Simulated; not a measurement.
A sheet of BPF2 under strain

A free-standing layer, 4 atoms in a cell of 3.280 × 3.280 Å at 120° (chair type), 3.62 Å between its outer nuclei, built from a prototype, its stability not tested in these runs. The program: PBE+D3(BJ), PAW, 420 eV, 9×9×1 mesh. It is strained by x per cent equally along both axes, atoms relaxed; y is the tensile stress along x per length. The small cell can't ripple, as a free sheet would under compression.

| x (%) | y (N/m) |
| --- | --- |
| -4.0 | -5.05 |
| -2.0 | -2.30 |
| 0.0 | 0.00 |
| 2.0 | 1.88 |
| 4.0 | 3.40 |
| 7.0 | ? |

**Question.** Fit y = c1 x + c2 x² to the other rows, give the stiffness, and predict the missing row.

**Answer.** Least squares on the rows shown. y = 1.054 x − 0.05162 x². The stiffness C11 + C12 is 100 c1 = 105 N/m. At x = 7.0 the fit asked for gives 4.85 N/m. The run gave 5.08 N/m, so the fit is 0.23 N/m too low, 2.3 % of the span of the series, against an rms of 0.01 N/m on the fitted rows. The row lies outside the fitted range. With a term in x³ added, a fit to the same known rows predicts 5.08 N/m, so most of the miss is curvature that the known rows already hold.

Wall time of the runs with 4 atoms in the input, where recorded: PBE+D3(BJ) cell relaxation, 9.4 s; PBE+D3(BJ) relaxation (5 runs), 15 to 25 s each. They ran on one thread (processor not recorded). Each time covers all that its run computed. The program was a development build.
